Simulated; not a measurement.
The calculation used DFT PBE, scalar-relativistic, plane waves, PAW. All cells share a 420 eV cutoff and Γ-centred k meshes spaced at most about 0.3 Å⁻¹ (about 0.25 or finer for metals, 2π included). Cells run with spin keep no moment; the others have no spin polarisation.

Temperature and zero-point effects are left out.

Two relaxed structures of IrAu:

A.

Space group P6_3/mmc (No. 194). a = 2.818 Å, b = 2.818 Å, c = 9.351 Å, α = 90.00°, β = 90.00°, γ = 120.00°
```csv
atom,site,symmetry,x,y,z
Ir,2c,-6m2,0.3333,0.6667,0.2500
Au,2a,-3m.,0.0000,0.0000,0.0000
```

B.

Space group P6/mmm (No. 191). a = 2.712 Å, b = 2.712 Å, c = 5.475 Å, α = 90.00°, β = 90.00°, γ = 120.00°
```csv
atom,site,symmetry,x,y,z
Ir,1a,6/mmm,0.0000,0.0000,0.0000
Au,1b,6/mmm,0.0000,0.0000,0.5000
```

Question: Which form is favoured at zero pressure, and by what margin per atom?

Answer: A is lower, by 167 meV/atom. A has Ir and Au ordered on dhcp sites, space group P6_3/mmc (No. 194), 16.1 Å³/atom and no gap on its mesh; B has space group P6/mmm (No. 191), 17.4 Å³/atom and no gap. Counting all near atoms (those within 1.25 times the shortest distance at each site), A has Ir 12, Au 12 and B has Ir 8, Au 8. The denser one is the lower, and pressure would at first widen the difference. Even the lower one lies +0.41 eV/atom against the reference forms of the elements (uncorrected), so neither is stable at this level. In A, around Ir lie 6 Ir at 2.82 Å and 6 Au at 2.85 Å; Au is surrounded by 6 Au at 2.82 Å and 6 Ir at 2.85 Å. In B, Ir is surrounded by 6 Ir at 2.71 Å and 2 Au at 2.74 Å; Au is surrounded by 6 Au at 2.71 Å and 2 Ir at 2.74 Å. Both come from invented guesses. The lowest form computed isn't among them: it has the CuPt (L1_1) type, space group R-3m (No. 166), 16.0 Å³/atom and lies 32 meV/atom below the best shown.

These runs have no spin–orbit coupling, which can matter for Au and Ir. Cells relaxed within their symmetry can be saddle points. Some types were kept out of the candidates beforehand, so the set may lack a known form.
